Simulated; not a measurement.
# Energy ranking of Ca2RuO3 structures

Computed with DFT PBE, scalar-relativistic, plane waves, PAW. All cells share a 420 eV cutoff and Γ-centred k meshes spaced at most about 0.3 Å⁻¹ (about 0.25 or finer for metals, 2π included). Cells run with spin keep no moment; the others have no spin polarisation.

The zero of energy is the elements' standard structures at the same level (O₂ as a molecule); no fitted shifts are applied.

Temperature and zero-point effects are left out. Larger cells and other orderings weren't all tried, so the list isn't exhaustive. Kohn–Sham gaps at this level usually fall short of measured ones. A magnetic state wasn't ruled out in cells without spin, among them Immm at 13.2 Å³/atom.

Invented guesses were relaxed alike, and ends that match in structure were merged. ΔE counts from the first row. Coordination counts O atoms around Ca and Ru (those within 1.25 times the shortest such distance or 1.15 times the sum of covalent radii; a plus sign parts nearer from farther groups). The ends were matched against large subsets of the Crystallography Open Database and the Materials Project, so a missing match doesn't prove that a structure is unreported.

| # | reached from | type and space group | atoms | Å³/atom | coordination | ΔE (meV/atom) | gap on mesh (eV) | in databases |
| --- | --- | --- | --- | --- | --- | --- | --- | --- |
| 1 | a cell proposed by chemical analogy | Immm (No. 71) | 6 | 13.2 | Ca 7, Ru 2+2 | 0 | 0.00 | no match |
| 2 | Li3SmBi2 type (P-3m1) | P-3m1 (No. 164) | 6 | 12.3 | Ca 6, Ru 6 | 80 | 1.51 | no match |
| 3 | a cell proposed by chemical analogy | Immm (No. 71) | 6 | 12.3 | Ca 6, Ru 6 | 150 | 0.00 | no match |

The lowest: Space group Immm (No. 71), orthorhombic, a = 3.294 Å, b = 3.743 Å, c = 12.814 Å. Ca has 1 O at 2.30 Å, 6 O at 2.50–2.58 Å and 4 Ru at 3.18 Å; around Ru lie 2 O at 1.87 Å, 2 O at 2.13 Å and 8 Ca at 3.18 Å; O on a site of symmetry mmm has 2 Ru at 1.87 Å and 4 Ca at 2.58 Å; O on a site of symmetry mm2 has 1 Ru at 2.13 Å, 1 Ca at 2.30 Å and 4 Ca at 2.50 Å. Its energy over the elements is −2.09 eV/atom. A negative formation energy is needed for stability but isn't enough: competing phases decide. An observed structure of this formula, if there is one, may be missing.

```
CELL_PARAMETERS angstrom
-1.64697 1.87130 6.40681
1.64697 -1.87130 6.40681
1.64697 1.87130 -6.40681
ATOMIC_POSITIONS crystal
Ca 0.34540 0.34540 0.00000
Ca 0.65460 0.65460 0.00000
Ru 0.00000 0.00000 0.00000
O 0.50000 0.00000 0.50000
O 0.83404 0.83404 0.00000
O 0.16596 0.16596 0.00000
```

The second: Space group P-3m1 (No. 164), trigonal, a = 3.376 Å, c = 7.478 Å. Ca has 6 O at 2.39–2.40 Å and 3 Ru at 3.04 Å; Ru is surrounded by 6 O at 2.17 Å and 6 Ca at 3.04 Å; O on a site of symmetry 3m is surrounded by 3 Ru at 2.17 Å, 3 Ca at 2.39 Å and 3 O at 2.72 Å; O on a site of symmetry -3m has 6 Ca at 2.40 Å. Counting O atoms around Ca and Ru, the first has Ca 7, Ru 2+2 and the second has Ca 6, Ru 6. Cells relaxed within their symmetry can be saddle points. Some structure types and database cells were kept out of the candidates from the start, so a known form may be missing.
